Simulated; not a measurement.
Two free-standing sheets computed with a PAW code: HfSi2N4 (MoSi2N4-type monolayer, relaxed with r2SCAN, a = 3.028 Å); ZnF2 (2H monolayer, relaxed with r2SCAN, a = 2.944 Å). Levels count from the vacuum; they are Kohn-Sham or hybrid levels of free sheets, without interface dipoles, strain from stacking or quasiparticle shifts. Computed values alone, no measurements; non-magnetic cells, some hypothetical.

```tsv
level	HfSi2N4 valence top (eV)	HfSi2N4 conduction bottom (eV)	ZnF2 valence top (eV)	ZnF2 conduction bottom (eV)
r2SCAN	-6.51	-5.00	-10.42	-5.86
HSE06	-7.05	-4.89	-11.61	-5.50
PBE0	-7.43	-4.55	-12.03	-5.16
```

Task: Work out the band offsets of the pair with HSE06.

Result: Valence offset: -7.05 − (-11.61) = 4.56 eV, with HfSi2N4 on top. Conduction offset: |-4.89 − (-5.50)| = 0.61 eV, with ZnF2 lower.

Task: Which type of alignment is that, and where do carriers collect?

Result: Type II: holes collect in HfSi2N4 and electrons in ZnF2, across an interlayer gap of -5.50 − (-7.05) = 1.55 eV. All levels in the table give this type.

Task: What is the lattice mismatch?

Result: (2.944 − 3.028)/3.028 = -2.8 %, so a stack forms a moiré pattern or strains both layers.

Task: Do the edges of ZnF2 straddle the water redox levels at pH 0, −4.44 and −5.67 eV?

Result: The conduction bottom, -5.50 eV, lies 1.06 eV below H⁺/H₂, and the valence top, -11.61 eV, 5.94 eV below O₂/H₂O: no.

Spin-orbit coupling is left out, which matters wherever the heavy atoms make up the band edges.

The meshes of the hybrids are coarse, so their gaps aren't converged to the digits shown.

For some runs the program warns that the potential is rough where the density is thin, which bears on empty states near the vacuum.

Wall time of the runs with 3 to 7 atoms in the input: PBE band structure (2 runs), 6.5 to 6.8 s each; r2SCAN single point (2 runs), 12 to 15 s each; PBE relaxation (2 runs), 28 to 55 s each; r2SCAN relaxation (2 runs), 38 to 47 s each; PBE0 single point (2 runs), 1.7 to 3.1 min each; HSE06 single point (2 runs), 99 s to 3.2 min each. They ran on 4 threads of Arm Neoverse N1 or Arm Neoverse V2. This isn't a like-for-like benchmark. The hosts were shared with other jobs. The program was a development build.
